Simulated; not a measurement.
**Two states of VO$_{2}$**

```
V O
1.0
     4.51422    0.00000    0.00000
     0.00000    4.51422    0.00000
     0.00000    0.00000    2.96743
V O
2 4
Direct
  0.00000 0.00000 0.00000
  0.50000 0.50000 0.50000
  0.30400 0.30400 0.00000
  0.69600 0.69600 0.00000
  0.80400 0.19600 0.50000
  0.19600 0.80400 0.50000
```

Method: PBEsol, with U_eff = 5.27 eV on V d (all-electron-ortho-atomic projectors); PAW, plane waves to 420 eV, 5×5×8 Γ-centred mesh, fermi-dirac occupations (width 0.1 eV), atoms fixed.

State A: V1 up, V2 down (collinear spin). State B: V1 up, V2 up (collinear spin).

Q: Compare the two self-consistent states.

A: State B is lower by 6.3 meV an atom at zero smearing.

```csv
state,free energy (meV/atom),largest moment in a small sphere (μB),net moment (μB/cell),gap on mesh (eV),pressure (GPa),largest force (eV/Å)
A,6.3,0.84,0.00,1.54,-3.3,0.44
B,0.0,0.90,2.00,1.19,-3.2,0.43
```

Origin: a known structure type with other elements, at an estimated volume, so it need not be a known compound. Caveats: an odd or shifted mesh can miss the band edges, so this level's true gap may be smaller.

Timing: of two timed runs behind this (inputs of 6 atoms), the shorter took 57 s of wall time and the longer 61 s, on one thread (processor not recorded). The program was a development build.
